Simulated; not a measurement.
Property card for MgZn₃Te₄

Theory: DFT PBE, scalar-relativistic, plane waves, PAW.

Cutoff 420 eV; k points 6×6×6 on the computed 8-atom cell (Γ-centred); Gaussian smearing, width 0.02 eV; no spin polarisation.

The structure is relaxed at this level of theory with its symmetry kept, and needn't be the ground state of this composition.

Space group P-43m (No. 215), cubic, a = 6.265 Å. Around Mg lie 4 Te at 2.79 Å; Zn is surrounded by 4 Te at 2.69 Å; Te is surrounded by 3 Zn at 2.69 Å and 1 Mg at 2.79 Å.

- Volume per atom: 207.4 bohr³
- Formation energy from the elements' standard states (uncorrected): -0.559 eV/atom
- Kohn–Sham band gap: 1.24 eV, direct at Γ
- Orbital (Löwdin) character of the top 1 eV of the valence band: Te 5p 92 %, unprojected 4 %
- Orbital (Löwdin) character of the lowest 1 eV of the conduction band: Zn 4s 48 %, Te 5p 26 %, Te 5s 11 %, unprojected 13 %
- Electron masses at the edge by direction of the standard setting (m_e; one valley, along these axes only; no spin-orbit coupling): x: 0.10; y: 0.10; z: 0.10
- Hole masses at the edge by direction of the standard setting (m_e; one valley, along these axes only; no spin-orbit coupling): x: 0.58, 0.58, 0.10; y: 0.58, 0.58, 0.10; z: 0.58, 0.58, 0.10
- Bader charge by site (e): Mg (1 in the cell) 1.53, Zn (3 in the cell) 0.54, Te (4 in the cell) -0.78

Spin-orbit coupling is left out, which matters for the bands of heavy elements.

The cell was found from a structure generator's guess, not taken from experiment. Kohn–Sham gaps at this level usually fall short of measured ones. Löwdin shares on free-atom orbitals overweight diffuse shells in the empty bands.

Wall-clock times with 8 atoms in the input, where recorded: PBE cell relaxation, 17 s; PBE single point, 66 s. They ran on 4 threads of Arm Neoverse V2. Launch command: `dft run input.yaml --threads 4 --pin off --max-ram 8192MiB --backend cpu --events-out ev --progress --plain --runs-dir out`. Each time covers all that its run computed. The hosts were shared, and the program was a development build.
